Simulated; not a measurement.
Structure: rocksalt CuI, at its r2SCAN minimum. It is cubic, Fm-3m (No. 225); a = 5.712 Å in the conventional setting, 23.30 Å³ an atom. Cu has 6 I at 2.86 Å; I has 6 Cu at 2.86 Å.

```yaml
crystal:
  lattice:
    - [0.00000, 2.85611, 2.85611]
    - [2.85611, 0.00000, 2.85611]
    - [2.85611, 2.85611, 0.00000]
  atoms:
    - { symbol: Cu, position: [0.00000, 0.00000, 0.00000] }
    - { symbol: I, position: [0.50000, 0.50000, 0.50000] }
```

3 runs of the program on this cell differ in the functional (and in the settings that go with it). Levels are in eV from each run's valence top; v1 is the last filled band, c1 the first empty one.

Run A, mean stress 0.0 GPa (compression positive):

| point | v5 | v3 | v1 | c1 | c2 | c3 |
| --- | --- | --- | --- | --- | --- | --- |
| Γ | -1.96 | -1.92 | -1.92 | 1.56 | 7.79 | 7.79 |
| X | -2.18 | -1.63 | -1.50 | -0.11 | 4.74 | 10.77 |
| U | -1.87 | -1.58 | -1.18 | 1.53 | 5.99 | 8.00 |
| L | -1.70 | -1.60 | 0.00 | 3.26 | 4.81 | 4.81 |

Run B, mean stress -5.2 GPa (compression positive):

| point | v5 | v3 | v1 | c1 | c2 | c3 |
| --- | --- | --- | --- | --- | --- | --- |
| Γ | -2.02 | -1.76 | -1.76 | 0.72 | 7.47 | 7.47 |
| X | -2.29 | -1.72 | -1.61 | -0.57 | 4.45 | 9.90 |
| U | -1.98 | -1.67 | -1.23 | 1.12 | 5.61 | 7.44 |
| L | -1.80 | -1.71 | 0.00 | 2.72 | 4.40 | 4.40 |

Run C, mean stress +1.3 GPa (compression positive):

| point | v5 | v3 | v1 | c1 | c2 | c3 |
| --- | --- | --- | --- | --- | --- | --- |
| Γ | -2.60 | -1.49 | -1.49 | 2.47 | 8.77 | 8.77 |
| X | -2.83 | -2.31 | -2.18 | 0.93 | 5.58 | 11.90 |
| U | -2.50 | -2.22 | -1.47 | 2.56 | 6.94 | 9.14 |
| L | -2.39 | -2.22 | 0.00 | 4.05 | 5.83 | 5.83 |

**Question.** Match the runs to LDA, r2SCAN, HSE06.

**Answer.** A is r2SCAN, B is LDA, C is HSE06. In order of the gap: LDA none (overlap 0.57), r2SCAN none (overlap 0.11), HSE06 0.93 eV. The stress vanishes for r2SCAN, which relaxed the cell.

The cell comes from a prototype generator: it can be a known phase or a hypothetical one. Spin polarisation is off.

No spin-orbit coupling is included; it can move band edges with weight on the heavy atoms by tenths of an eV.

The stress of a hybrid is loosely converged in these runs.

Where bands overlap, v1 and c1 are numbered by the electron count and aren't everywhere filled or empty.

Where bands overlap the cell is a metal at that level, and these k meshes limit energies, forces and stress.

The meshes of the hybrids are coarse, so their gaps aren't converged to the digits shown.

Cost: 6 timed runs behind this (inputs of 2 atoms) took 0.98 to 49 s of wall time each (median 2.6 s), on 2 threads (processor not recorded). Of these: LDA single point, 0.98 s; r2SCAN single point, 2.1 s; r2SCAN relaxation, 5.7 s; HSE06 single point, 49 s. The times give a sense of scale, and aren't a controlled comparison. The program was a development build.
